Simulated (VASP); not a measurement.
# Li: relaxation of the cell

Li, Im-3m (no. 229), 1 atom in the cell. PBEsol; PAW potentials Li_sv_GW (PBE set).

What the run is for: choice of potentials; Relaxation passes: 2.

## Input

INCAR.step1:
```
  ALGO = Normal
  EDIFF = 1E-7
  EDIFFG = -0.005
  ENCUT = 660
  GGA = PS
  GGA_COMPAT = False
  IBRION = 2
  ISIF = 3
  ISMEAR = 1
  LASPH = True
  LCHARG = False
  LREAL = False
  LWAVE = False
  NELM = 120
  NELMIN = 4
  NSW = 60
  PREC = Accurate
  SIGMA = 0.1
```

INCAR.step3, as INCAR.step1 but for:
```
- EDIFFG = -0.005
- IBRION = 2
- ISIF = 3
- NELMIN = 4
- NSW = 60
+ ISIF = 2
```

KPOINTS:
```
k-points
0
Gamma
  13 13 13
```

POSCAR.step1:
```
Li
1.0
   -1.7546500000      1.7546500000      1.7546500000
    1.7546500000     -1.7546500000      1.7546500000
    1.7546500000      1.7546500000     -1.7546500000
Li
1
Direct
    0.0000000000      0.0000000000      0.0000000000
```

Commands (each step's output is kept before the next begins):
```
cat potpaw_PBE.64/Li_sv_GW/POTCAR > POTCAR
cp INCAR.step1 INCAR
cp POSCAR.step1 POSCAR
mpirun -np 1 vasp_std > vasp.out
cp CONTCAR POSCAR
mpirun -np 1 vasp_std > vasp.out
cp CONTCAR POSCAR
cp INCAR.step3 INCAR
mpirun -np 1 vasp_std > vasp.out
```

## Result

- Volume (A^3): 20.052
- Pressure left (GPa): 0.03
- Ionic steps: 5
- SCF steps in all: 49

Ionic steps (each pass sets up its plane waves anew for its first cell):

| Pass | Step | Energy (eV) | Volume (A^3/atom) | Pressure (GPa) | SCF steps |
|---|---|---|---|---|---|
| 1 | 1 | -3.71788 | 21.6088 | -0.89 | 11 |
| 1 | 2 | -3.71974 | 21.2352 | -0.72 | 5 |
| 1 | 3 | -3.72243 | 20.1402 | -0.06 | 7 |
| 1 | 4 | -3.72244 | 20.0523 | 0.00 | 4 |
| 2 | 5 | -3.72198 | 20.0523 | 0.03 | 11 |

The volume after each pass is 20.0523, 20.0523 A^3/atom.

VASP 6.6.1 took 50 s on 1 core (AMD EPYC 9R45 (Zen 5)), a shared host.
